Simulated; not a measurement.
Level of theory: DFT PBE, scalar-relativistic, plane waves, PAW. All cells share a 420 eV cutoff and Γ-centred k meshes spaced at most about 0.3 Å⁻¹ (about 0.25 or finer for metals, 2π included). No spin polarisation.

Temperature and zero-point effects are left out.

Compare these two cells of AlGa5Sb6, each relaxed at this level.

A.

Space group P3m1 (No. 156). a = 4.381 Å, b = 4.381 Å, c = 21.662 Å, α = 90.00°, β = 90.00°, γ = 120.00°
```tsv
atom	site	symmetry	x	y	z
Al	1b	3m.	0.3333	0.6667	0.3332
Ga	1c	3m.	0.6667	0.3333	0.1667
Ga	1c	3m.	0.6667	0.3333	0.5004
Ga	1c	3m.	0.6667	0.3333	0.8335
Ga	1b	3m.	0.3333	0.6667	0.0001
Ga	1b	3m.	0.3333	0.6667	0.6669
Sb	1c	3m.	0.6667	0.3333	0.2914
Sb	1c	3m.	0.6667	0.3333	0.6250
Sb	1c	3m.	0.6667	0.3333	0.9581
Sb	1b	3m.	0.3333	0.6667	0.1248
Sb	1b	3m.	0.3333	0.6667	0.4582
Sb	1b	3m.	0.3333	0.6667	0.7915
```

B.

Space group P-4m2 (No. 115). a = 4.398 Å, b = 4.398 Å, c = 18.631 Å, α = 90.00°, β = 90.00°, γ = 90.00°
| atom | site | symmetry | x | y | z |
| --- | --- | --- | --- | --- | --- |
| Al | 1a | -4m2 | 0.0000 | 0.0000 | 0.0000 |
| Ga | 2e | 2mm. | 0.0000 | 0.0000 | 0.6666 |
| Ga | 2f | 2mm. | 0.5000 | 0.5000 | 0.8330 |
| Ga | 1c | -4m2 | 0.5000 | 0.5000 | 0.5000 |
| Sb | 2g | 2mm. | 0.5000 | 0.0000 | 0.7498 |
| Sb | 2g | 2mm. | 0.0000 | 0.5000 | 0.9165 |
| Sb | 2g | 2mm. | 0.5000 | 0.0000 | 0.4167 |

Question: Which form is favoured at zero pressure, and by what margin per atom?

Answer: B is lower, by 11 meV/atom. A has Al and Ga ordered on wurtzite sites, space group P3m1 (No. 156), 30.0 Å³/atom and no gap on its mesh; B has Al and Ga ordered on zinc blende sites, space group P-4m2 (No. 115), 30.0 Å³/atom and no gap. In A, around Al lie 4 Sb at 2.69–2.71 Å; Ga on its first site is surrounded by 4 Sb at 2.69–2.70 Å; Sb on its first site has 3 Al at 2.69 Å and 1 Ga at 2.70 Å; 9 more sites not described. In B, Al is surrounded by 4 Sb at 2.69 Å; Ga on a site of symmetry 2mm has 4 Sb at 2.69 Å; around Sb on its first site lie 4 Ga at 2.69 Å; 4 more sites not described. Both come from invented guesses.

The k mesh leaves some 4 meV/atom of noise in the energy of each metallic cell. Spin–orbit coupling, which can matter for Sb, is left out. The zero gap of P3m1, P-4m2 may come from the functional, which often closes small gaps. Cells relaxed within their symmetry can be saddle points.
